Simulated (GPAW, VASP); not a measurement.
Given: the input of a run of VASP 6.6.1 on VSe. The cell comes from a database or a generator and needn't be the stable form of this composition.

File INCAR:

```
PREC = Accurate ; ENCUT = 520
EDIFF = 1E-6 ; ISMEAR = 0
SIGMA = 0.05 ; LREAL = F
LASPH = T ; NELM = 150
ALGO = Normal ; ISIF = 2
LWAVE = F ; LCHARG = F
ISPIN = 2 ; MAGMOM = 2 0
LORBIT = 11 ; LMAXMIX = 4
LDAU = T ; LDAUTYPE = 2
LDAUL = 2 -1 ; LDAUU = 2 0
LDAUJ = 0 0 ; LDAUPRINT = 1
GGA = PS ; NBANDS = 20
```

Contents of KPOINTS:

```
regular mesh
0
Gamma
  5 5 5
```

The input POSCAR:

```
VSe
1.0
    0.0000000000      3.0265211600      3.0265211600
    3.0265211600      0.0000000000      3.0265211600
    3.0265211600      3.0265211600      0.0000000000
V Se
1 1
Direct
    0.0000000000      0.0000000000      0.0000000000
    0.2500000000      0.2500000000      0.2500000000
```

Potentials or basis: VASP PAW PBE potentials, release 64 (V_sv, Se).

Launch:

```sh
$ cat potpaw_PBE.64/V_sv/POTCAR potpaw_PBE.64/Se/POTCAR > POTCAR
$ mpirun -np 1 vasp_std > vasp.out
```

Q: What does the same run look like in GPAW 26.7.0 (ASE script)? Potentials or basis there: PAW data sets generated for this functional, cutoff 600 eV.

A: As run (cutoffs and basis follow the program's own potentials, and thresholds, step limits or extra output files can differ):

run.py

```python
from ase import Atoms
from ase.dft.bandgap import bandgap
from ase.io import write
from ase.units import GPa
from gpaw import GPAW, PW, setup_paths

setup_paths.insert(0, '.')

atoms = Atoms(['V', 'Se'],
              cell=[[0.0, 3.02652116, 3.02652116],
                    [3.02652116, 0.0, 3.02652116],
                    [3.02652116, 3.02652116, 0.0]],
              scaled_positions=[[0.0, 0.0, 0.0],
                                [0.25, 0.25, 0.25]],
              pbc=True)
atoms.set_initial_magnetic_moments([2.0, 0.0])

calc = GPAW(mode=PW(600),
            xc='PBEsol',
            kpts={'size': (5, 5, 5), 'gamma': True},
            occupations={'name': 'methfessel-paxton', 'order': 0, 'width': 0.05},
            setups={'V': ':d,2.0'},
            nbands=20,
            convergence={'density': 1e-05, 'energy': 1e-05},
            maxiter=150,
            txt='gpaw.txt')
atoms.calc = calc
energy = atoms.get_potential_energy()
forces = atoms.get_forces()
stress = atoms.get_stress()
calc.write('gs.gpw')
write('result.traj', atoms)
print(f'Energy: {energy:.6f} eV')
print('Forces (eV/A):')
print(forces.round(4))
print('Stress (GPa):', (stress / GPa).round(3))
print('Moments:', calc.get_magnetic_moments().round(3))
print('Fermi level:', round(calc.get_fermi_level(), 4), 'eV')
print(f'Gap: {bandgap(calc)[0]:.4f} eV, direct: {bandgap(calc, direct=True)[0]:.4f} eV')
```

Potentials or basis: PAW data sets generated in the run's folder for this functional, pw.

Command:

```console
$ gpaw-setup -f PBEsol Se V
$ OMP_NUM_THREADS=1 python run.py
```

Both were run:

|  | VASP | GPAW |
| --- | --- | --- |
| Pressure | -7.1 GPa | -6.8 GPa |
| Net moment | 3.00 μB per cell | 3.00 μB per cell |

VASP's potentials were made for PBE.

The magnetic state is the one that the start led to; the real crystal's order can differ.

How U acts hangs on each program's projectors.

Pressure is positive in compression.

Wall times: PBEsol+U single point in GPAW, 16 s on one thread of Arm Neoverse V2. Each time covers all that its run computed. The hosts were shared with other jobs, which can slow a run.
